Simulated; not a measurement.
**Two states of KVF3**

```
CELL_PARAMETERS angstrom
4.21396 -0.00430 0.02719
-0.00430 4.31118 0.04821
0.02719 0.04821 4.13985
ATOMIC_POSITIONS crystal
V 0.49870 0.48383 0.48772
F 0.51022 0.50191 0.05613
F 0.02297 0.49295 0.54272
F 0.45048 0.05339 0.52446
K 0.01842 0.01702 0.96706
```

Level: PBE, with U_eff = 2.23 eV on V d (all-electron-ortho-atomic projectors); 420 eV; 4×4×4 (shifted by 0.5, 0.5, 0 steps) mesh; fermi-dirac occupations (width 0.034 eV); the program, fixed geometry.

State A: V1 up (collinear spin). State B: no moments (no spin polarisation).

Compare the two self-consistent states.

State A is lower by 525.5 meV an atom at zero smearing; in free energy at this smearing B lies +524.1 meV an atom from A.

| state | free energy (meV/atom) | largest moment in a small sphere (μB) | net moment (μB/cell) | gap on mesh (eV) | pressure (GPa) | largest force (eV/Å) |
| --- | --- | --- | --- | --- | --- | --- |
| A | 0.0 | 1.94 | 3.00 | 1.67 | 8.5 | 5.30 |
| B | 524.1 | 0.00 | 0.00 | metal | 6.6 | 4.42 |

Origin: a strained cell with displaced atoms, so it need not be a known compound. Caveats: an odd or shifted mesh can miss the band edges, so this level's true gap may be smaller; atoms or cell far from equilibrium; odd electron count without spin polarisation, so a magnetic state may lie lower; the k mesh is coarse if the cell is a metal.

Of two timed runs behind this (inputs of 5 atoms), the shorter took 46 s of wall time and the longer 52 s, on one thread (processor not recorded). The program was a development build.
